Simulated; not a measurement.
Method: DFT PBE, scalar-relativistic, plane waves, PAW. All cells share a 420 eV cutoff and Γ-centred k meshes spaced about 0.3 Å⁻¹ or finer (0.25 for metals, 2π included). No spin polarisation.

Relaxed structures of AlH7, with energies over the first row. Coordination counts H atoms around Al (those within 1.25 times the shortest such distance or 1.15 times the sum of covalent radii; a plus sign parts nearer from farther groups).

```
#      form                sites  V (Å³/atom)  coordination  ΔE (meV/atom)
1      P4mm  Al 1b; H 4f, 2c, 1b         12.1        Al 1+4              0
2      Amm2  Al 2b; H 8f, 4d, 2b         14.5        Al 1+4              1
3  P6_3/mcm      Al 2b; H 8h, 6g         14.4          Al 6              2
```

A further structure, relaxed alike:

```yaml
crystal:
  lattice:
    - [5.63088, 0.00000, 0.00000]
    - [-2.81544, 4.87649, 0.00000]
    - [0.00000, 0.00000, 5.67480]
  atoms:
    - { symbol: Al, position: [0.00000, 0.00000, 0.00000] }
    - { symbol: H, position: [0.33333, 0.66667, 0.56625] }
    - { symbol: H, position: [0.33333, 0.66667, 0.43375] }
    - { symbol: H, position: [0.66667, 0.33333, 0.43375] }
    - { symbol: H, position: [0.66667, 0.33333, 0.56625] }
    - { symbol: H, position: [0.28296, 0.00000, 0.00000] }
    - { symbol: H, position: [0.71704, 0.71704, 0.00000] }
    - { symbol: H, position: [0.00000, 0.28296, 0.00000] }
```

Question: Place it among the others.

Answer: It is the highest, 73 meV/atom above row 1, with space group P-62m (No. 189) and 19.5 Å³/atom. Counting H atoms around Al, this cell has Al 3 and row 1 has Al 1+4. This cell and row 1 both hold H–H pairs as short as in free H₂ molecules. Around Al lie 3 H at 1.59 Å; H on a site of symmetry 3 is surrounded by 1 H at 0.75 Å; H on a site of symmetry m2m has 1 Al at 1.59 Å.

Even the lowest cell shown lies +0.10 eV/atom against the elements' standard structures at this level. No dispersion correction is applied, so the spacing and binding between layers, chains or molecules are poorly described (P4mm, Amm2, P6_3/mcm, P-62m), and this can change margins and order among such cells. With hydrogen, zero-point motion can shift such differences by 10 meV/atom or more. With atoms moved at random, row 2 (by 7 meV/atom) and row 3 (by 25 meV/atom) fell into a lower structure. Row 1 and the further cell had no clear such test and can be saddle points. Some structure types and database cells were kept out of the candidates from the start, so a known form may be missing.

Run times: 4 of the runs behind this (PBE cell relaxation; inputs of 8 to 16 atoms) took 7.2 to 38 s of wall time each, on one thread of Arm Neoverse V2. Launch command: `dft run input.yaml --threads 1 --pin off --max-ram 2560MiB --backend cpu --events-out ev --progress --plain --runs-dir out`. The hosts were shared, so the times are rough. The program was a development build.
